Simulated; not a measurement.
BeS: energy over elements and pressure as volume per atom varies

All results are calculated. Density functional energy, stress (positive in compression), forces and moments (in spheres) of a cell at fixed atoms, energy at zero smearing over the elements' standard states in the same functional; plane waves with PAW datasets, Gamma-centred k mesh.

Cell of the first row (space group F-43m, No. 216):
```
BeS
1.0
      0.0000     2.3365     2.3365
      2.3365     0.0000     2.3365
      2.3365     2.3365     0.0000
Be S
1 1
Direct
  0.75000 0.75000 0.75000
  0.00000 0.00000 0.00000
```

Settings of every row: functional PBE; dispersion none; spin none; wave cutoff 420 eV; k mesh 8x8x8; occupations gaussian; smearing width 0.02 eV.

Limits: the cell comes from a prototype or a list of computed structures and needn't be the stable phase.

| row | volume per atom (Å³) | energy over elements (eV/atom) | pressure (GPa) |
| --- | --- | --- | --- |
| 1 | 12.755 | -0.9965 | 15.1 |
| 2 | 13.19 | -1.031 | 10.46 |
| 3 | 13.624 | -1.0538 | 6.45 |
| 4 | 14.059 | ? | ? |
| 5 | 14.929 | -1.0668 | -2.61 |
| 6 | 15.364 | -1.0566 | -4.86 |
| 7 | 15.943 | -1.0343 | -7.4 |

Question: what energy over elements and pressure should row 4 give?

Worked fit of energy over elements. Take u = (V_r/V)^(2/3) − 1 with V_r = 14.277 Å³ an atom, which is twice the finite (Eulerian) strain; such expansions in the strain, on which the Birch-Murnaghan equation of state is built, carry the rest volume and the bulk modulus. The shown rows have u = 0.07805, 0.05421, 0.0317, -0.02933, -0.04774, -0.07094. Least squares give energy over elements = −1.06948 + 0.1916 × u + 9.613 × u² − 1.12 × u³ eV/atom; a parabola predicts inner rows, each left out in turn, worse (root mean square 0.00016 against 3e-05 eV/atom). All shown rows lie on it to the printed digit. Its lowest point lies at u = -0.0099, or V = 14.49 Å³ an atom, and the curvature there gives the bulk modulus at fixed shape and fractions, B = (4/9)(1 + u)² E″(u)/V = 92.9 GPa. The withheld row has u = 0.01031, so the fit gives −1.06948 + 0.1916 × (0.01031) + 9.613 × (0.01031)² − 1.12 × (0.01031)³ = -1.0665 eV/atom.

The calculation gave -1.0665 eV/atom. The fit meets it to the printed digit.

Worked fit of pressure. Take u = (V_r/V)^(2/3) − 1 with V_r = 14.277 Å³ an atom, which is twice the finite (Eulerian) strain; such expansions in the strain, on which the Birch-Murnaghan equation of state is built, carry the rest volume and the bulk modulus. The shown rows have u = 0.07805, 0.05421, 0.0317, -0.02933, -0.04774, -0.07094. Least squares give pressure = 1.431 + 147.53 × u + 338.9 × u² + 193 × u³ GPa; a parabola predicts inner rows, each left out in turn, worse (root mean square 0.03 against 0.0071 GPa). All shown rows lie on it to the printed digit. The pressure vanishes at u = -0.0099, or V = 14.49 Å³ an atom, and there the bulk modulus at fixed shape and fractions is B = −V dP/dV = (2/3)(1 + u) dP/du = 93 GPa. The withheld row has u = 0.01031, so the fit gives 1.431 + 147.53 × (0.01031) + 338.9 × (0.01031)² + 193 × (0.01031)³ = 2.99 GPa.

The calculation gave 2.99 GPa. The fit meets it to the printed digit.

Timing: 7 timed runs behind this (PBE single point; inputs of 2 atoms) took 0.88 to 1.1 s of wall time each (median 0.94 s), on one thread of Arm Neoverse V1. Launch command: `dft run input.yaml --threads 1 --pin off --max-ram 2560MiB --backend cpu --events-out ev --progress --plain --runs-dir out`. The hosts were shared, and the program was a development build.
